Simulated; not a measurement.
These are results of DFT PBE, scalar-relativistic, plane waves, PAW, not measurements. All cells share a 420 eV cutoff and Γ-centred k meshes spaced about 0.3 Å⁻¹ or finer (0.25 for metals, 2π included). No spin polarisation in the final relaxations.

All energies are static (0 K, no zero-point motion). All come from trial cells, and lower structures may exist.

Problem. Order these relaxed structures of Zn2O by energy, lowest first, with the energy over the lowest of them.
A.

```
Zn O
1.0
     3.16918    0.00000    0.00000
    -1.58459    2.74459    0.00000
     0.00000    0.00000    9.57048
Zn O
4 2
Direct
  0.33333 0.66667 0.27328
  0.66667 0.33333 0.56788
  0.00000 0.00000 0.98741
  0.33333 0.66667 0.79113
  0.00000 0.00000 0.19188
  0.33333 0.66667 0.47742
```

B.

```
Zn O
1.0
     1.54565    0.89238    4.89399
    -1.54565    0.89238    4.89399
     0.00000   -1.78476    4.89399
Zn O
2 1
Direct
  0.58045 0.58045 0.58045
  0.41955 0.41955 0.41955
  0.00000 0.00000 0.00000
```

C.

```
Zn O
1.0
     1.50127    0.86676    4.71041
    -1.50127    0.86676    4.71041
     0.00000   -1.73352    4.71041
Zn O
2 1
Direct
  0.76038 0.76038 0.76038
  0.23962 0.23962 0.23962
  0.00000 0.00000 0.00000
```

D.

```
Zn O
1.0
     3.02146    0.00000    0.00000
    -1.51073    2.61666    0.00000
     0.00000    0.00000    4.62653
Zn O
2 1
Direct
  0.66667 0.33333 0.71783
  0.33333 0.66667 0.28217
  0.00000 0.00000 0.00000
```

Solution. A (0 meV/atom), D (75 meV/atom), B (125 meV/atom), C (140 meV/atom). Forms: A P3m1; D anti-cadmium iodide type, P-3m1; B R-3m; C anti-cadmium chloride type, R-3m. Counting O atoms around Zn (those within 1.25 times the shortest such distance or 1.15 times the sum of covalent radii, 1.27 where that leaves under three; the shortest distance is added where it exceeds 1.18 times the sum of covalent radii; a slash parts the counts of unlike sites): A has Zn 1/1 from 3.0 Å/3/4; D has Zn 3; B has Zn 3; C has Zn 3.

Cells relaxed within their symmetry can be saddle points. Some types were kept out of the candidates beforehand, so the set may lack a known form.

Time and hardware: 8 of the runs behind this (inputs of 3 to 6 atoms; 1 unconverged or failed) lasted 21 s to 5.6 min of wall time each (median 66 s), on one thread of Intel Xeon at 2.5 GHz (Skylake/Cascade Lake). Launch command: `dft run input.yaml --threads 1 --pin off --max-ram 2560MiB --backend cpu --events-out ev --progress --plain --runs-dir out`. The hosts were shared, so the times are rough. The program was a development build.
